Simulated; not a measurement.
All numbers below come from an electronic-structure code, DFT PBE, scalar-relativistic, plane waves, PAW. All cells share a 420 eV cutoff and Γ-centred k meshes spaced at most about 0.3 Å⁻¹ (2π included). Spin is collinear.

All energies are static (0 K, no zero-point motion).

Two relaxed structures of Al₃CrN₄:

A. (parallel moments up to 2.3 μB)

```cif
data_structure
_symmetry_space_group_name_H-M 'I4/mmm'
_symmetry_Int_Tables_number 139
_cell_length_a 4.1101
_cell_length_b 4.1101
_cell_length_c 8.1821
_cell_angle_alpha 90.000
_cell_angle_beta 90.000
_cell_angle_gamma 90.000
_cell_volume 138.22
loop_
_atom_site_label
_atom_site_type_symbol
_atom_site_symmetry_multiplicity
_atom_site_Wyckoff_symbol
_atom_site_fract_x
_atom_site_fract_y
_atom_site_fract_z
_atom_site_occupancy
Al1 Al 4 d 0.50000 0.00000 0.25000 1
Al2 Al 2 b 0.50000 0.50000 0.00000 1
Cr1 Cr 2 a 0.00000 0.00000 0.00000 1
N1 N 4 c 0.50000 0.00000 0.00000 1
N2 N 4 e 0.50000 0.50000 0.24601 1
```

B. (parallel moments up to 2.3 μB)

```cif
data_structure
_symmetry_space_group_name_H-M 'Pm-3m'
_symmetry_Int_Tables_number 221
_cell_length_a 4.1053
_cell_length_b 4.1053
_cell_length_c 4.1053
_cell_angle_alpha 90.000
_cell_angle_beta 90.000
_cell_angle_gamma 90.000
_cell_volume 69.19
loop_
_atom_site_label
_atom_site_type_symbol
_atom_site_symmetry_multiplicity
_atom_site_Wyckoff_symbol
_atom_site_fract_x
_atom_site_fract_y
_atom_site_fract_z
_atom_site_occupancy
Al1 Al 3 d 0.00000 0.00000 0.50000 1
Cr1 Cr 1 b 0.50000 0.50000 0.50000 1
N1 N 3 c 0.50000 0.50000 0.00000 1
N2 N 1 a 0.00000 0.00000 0.00000 1
```

Question: Which placement of the atoms is lower in energy, and by how much?

Answer: A is lower, by 7 meV/atom. The two share one framework of sites and differ in which element sits where. A has Al and Cr ordered on rock salt sites, space group I4/mmm (No. 139), 8.6 Å³/atom and a gap of 0.11 eV on its mesh; B has Al and Cr ordered on rock salt sites, space group Pm-3m (No. 221), 8.6 Å³/atom and a gap of 0.17 eV. Counting N atoms around Al and Cr (those within 1.25 times the shortest such distance or 1.15 times the sum of covalent radii, 1.27 where that leaves under three), A and B both have Al 6, Cr 6. Both come from invented guesses.

Kohn–Sham gaps at this level usually fall short of measured ones. The magnetic state reached may not be the lowest. Cells relaxed within their symmetry can be saddle points.
